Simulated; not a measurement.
A plane-wave DFT run (scalar-relativistic PAW potentials unless the input names others): input and command.

```yaml
crystal:
  lattice:
    - [7.1060081042, 0.0, 0.0]
    - [0.0, 7.1060081042, 0.0]
    - [0.0, 0.0, 7.1060081042]
  atoms:
    - { symbol: Sb, position: [0.25, 0.25, 0.25] }
    - { symbol: Sb, position: [0.25, 0.75, 0.75] }
    - { symbol: Sb, position: [0.75, 0.75, 0.25] }
    - { symbol: Sb, position: [0.75, 0.25, 0.75] }
    - { symbol: Br, position: [0.0, 0.5, 0.5] }
    - { symbol: Br, position: [0.0, 0.5, 0.0] }
    - { symbol: Br, position: [0.5, 0.0, 0.5] }
    - { symbol: Br, position: [0.0, 0.0, 0.5] }
    - { symbol: Br, position: [0.5, 0.0, 0.0] }
    - { symbol: Br, position: [0.5, 0.5, 0.0] }
basis:
  ecutwfc: 420
  xc_grid: 4
kpoints:
  mp_grid: { grid: [6, 6, 6] }
hamiltonian:
  xc: pbe
scf:
  occupations: { method: gaussian, width: 0.1 }
  initial_density: { chi_scale: 0.0 }
output:
  forces: true
  eigenvalues: true
  stress: true
```

```bash
dft run input.yaml --threads 1 --pin off --max-ram 2560MiB --backend cpu --events-out ev --progress --plain --runs-dir out
```

Abridged log:
```
Basis set: ecut = 420 eV, 6979 PW (Γ), exchange–correlation on 192×192×192 points (64 copies of the dense FFT grid, shifted against one another)
Bands: 62, of which v1, the nominal top of the filled ones, is band 51 counted from 1 (50 counted from 0)
Symmetry: 48 space group operations
k-points: 20 of 216
SCF iter   1: F=—  HF=-42637.020064 eV  |F-HF|=—  |Δ(HF+E_count)|=         —  Δρ=1.81e-2  dr2=2.20e0  ethr=3.10e-3  ⟨swp⟩=9.9  Hψ=5372  notcnv=0
SCF iter   2: F=—  HF=-42636.406731 eV  |F-HF|=—  |Δ(HF+E_count)|=   6.13e-1  Δρ=6.39e-3  dr2=1.40e-1  ethr=2.15e-3  ⟨swp⟩=3.0  Hψ=2268  notcnv=0  defer=40
SCF iter   3: F=—  HF=-42636.409390 eV  |F-HF|=—  |Δ(HF+E_count)|=   2.66e-3  Δρ=1.78e-3  dr2=2.36e-2  ethr=1.37e-4  ⟨swp⟩=2.0  Hψ=1880  notcnv=0  defer=40
SCF iter   4: F=—  HF=-42636.407149 eV  |F-HF|=—  |Δ(HF+E_count)|=   2.24e-3  Δρ=7.27e-4  dr2=2.21e-3  ethr=2.31e-5  ⟨swp⟩=3.0  Hψ=2371  notcnv=0  defer=40
SCF iter   5: F=—  HF=-42636.406693 eV  |F-HF|=—  |Δ(HF+E_count)|=   4.56e-4  Δρ=1.49e-4  dr2=1.59e-4  ethr=2.17e-6  ⟨swp⟩=2.4  Hψ=1813  notcnv=0  defer=40
SCF iter   6: F=—  HF=-42636.406683 eV  |F-HF|=—  |Δ(HF+E_count)|=   9.96e-6  Δρ=2.38e-5  dr2=3.17e-6  ethr=1.56e-7  ⟨swp⟩=2.2  Hψ=1894  notcnv=0  defer=40
SCF iter   7: F=—  HF=-42636.406863 eV  |F-HF|=—  |Δ(HF+E_count)|=   1.80e-4  Δρ=4.19e-6  dr2=1.03e-7  ethr=3.11e-9  ⟨swp⟩=2.2  Hψ=1908  notcnv=0  defer=40
SCF iter   8: F=-42636.406863 eV  HF=-42636.406863 eV  |F-HF|=1.48e-9  |Δ(HF+E_count)|=   6.44e-8  Δρ=7.43e-7  dr2=1.50e-9  ethr=9.80e-11  ⟨swp⟩=13.6  Hψ=6200  notcnv=0
SCF 1 converged in 8 iterations: F = -42636.406863 eV  dr2 = 1.50e-9
SCF converged after 8 iterations
Free energy (F): -42636.406863 eV
Harris-Foulkes:  -42636.406863 eV  (|F-HF|=1.48e-9)
Internal energy: -42636.367654 eV  (E = F + TS)
E sigma→0 (E₀):  -42636.387259 eV
Entropy (-TS):   -0.039209 eV (-3.921 meV/atom)
Fermi energy:    5.209253 eV
--- Forces (eV/Å), atoms counted from 1 ---
  atom   1  Sb     0.00000000     0.00000000     0.00000000
  atom   2  Sb     0.00000000     0.00000000     0.00000000
  atom   3  Sb     0.00000000     0.00000000     0.00000000
  atom   4  Sb     0.00000000     0.00000000     0.00000000
  atom   5  Br     0.00000000     0.00000000     0.00000000
  atom   6  Br     0.00000000     0.00000000     0.00000000
  atom   7  Br     0.00000000     0.00000000     0.00000000
  atom   8  Br     0.00000000     0.00000000     0.00000000
  atom   9  Br     0.00000000     0.00000000     0.00000000
  atom  10  Br     0.00000000     0.00000000     0.00000000
--- Stress (GPa, compression-positive) ---
       -0.002397       0.000000       0.000000
        0.000000      -0.002397       0.000000
        0.000000       0.000000      -0.002397
  P = ⅓ Tr σ = -0.0024 GPa (-0.024 kbar)
```

Apart from outputs, empty bands and the relaxation, which only the reference makes, the input differs from a reference run on usual settings in scf.initial_density.chi_scale: not typed → 0.0; basis.xc_grid: not typed → 4. The reference, at the same geometry, ended its own course with pressure 0.00 GPa, largest force 0.000 eV/Å, no gap on the mesh. This run converged in 8 SCF iterations with an energy at zero smearing within 0.01 meV/atom of the reference's, pressure 0.00 GPa, largest force 0.000 eV/Å, no gap on the mesh.

Time: 15 s on 1 thread of Intel(R) Xeon(R) 6975P-C (Granite Rapids) (shared host), peak memory 0.93 GiB.